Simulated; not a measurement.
# Ni$_{2}$P: reading a single point

```yaml
crystal:
  lattice:
    - [2.90400, 5.02988, 0.00000]
    - [-2.90400, 5.02988, 0.00000]
    - [0.00000, 0.00000, 3.42304]
  atoms:
    - { symbol: Ni, position: [0.25683, 0.74317, 0.00000] }
    - { symbol: Ni, position: [0.74317, 0.00000, 0.00000] }
    - { symbol: Ni, position: [0.00000, 0.25683, 0.00000] }
    - { symbol: Ni, position: [0.59461, 0.40539, 0.50000] }
    - { symbol: Ni, position: [0.40539, 0.00000, 0.50000] }
    - { symbol: Ni, position: [0.00000, 0.59461, 0.50000] }
    - { symbol: P, position: [0.33333, 0.33333, 0.00000] }
    - { symbol: P, position: [0.66667, 0.66667, 0.00000] }
    - { symbol: P, position: [0.00000, 0.00000, 0.50000] }
```

Level: r2SCAN, no spin polarisation; 500 eV; 7×7×10 Γ-centred mesh; fermi-dirac occupations (width 0.1 eV); the program, fixed geometry.

(1) What is the formation energy?

(2) Which atom feels the largest force, and which way?

(3) Is the cell too large or too small?

(4) What happens at the Fermi level?

(5) How is the charge shared?

Origin: a known structure type with other elements, at an estimated volume, so it need not be a known compound. Caveats: no spin polarisation, so a magnetic state may lie lower.

## Answers

(1) -0.49 eV an atom against the elements' usual phases (free molecules for gases, crystals otherwise, with no correction for O₂ or N₂), so it is bound against them; other compounds may still compete. Relaxing would lower it.

(2) The largest is on Ni4 (and as large on other atoms): 0.15 eV/Å, components (0.15, 0.00, 0.00). It makes 0° with the line to a nearest neighbour, P9 at 2.35 Å, pointing towards it.

(3) The pressure is -3.9 GPa (compression positive), so with the atoms held at these fractions the cell would first shrink. The principal stresses -5.2, -3.2, -3.2 GPa differ, so its shape would change too.

(4) It is a metal, with about 5.1 states/eV a cell as the mean within 0.25 eV of the Fermi level, mostly Ni d (67 %) and P p (23 %).

(5) Bader charges in e: Ni +0.14 to +0.34, P -0.49 to -0.46. In the mean Ni gives up most and P takes most.

The run behind this (9 atoms in its input) needed 4.2 min of wall time on one thread (processor not recorded). The program was a development build.
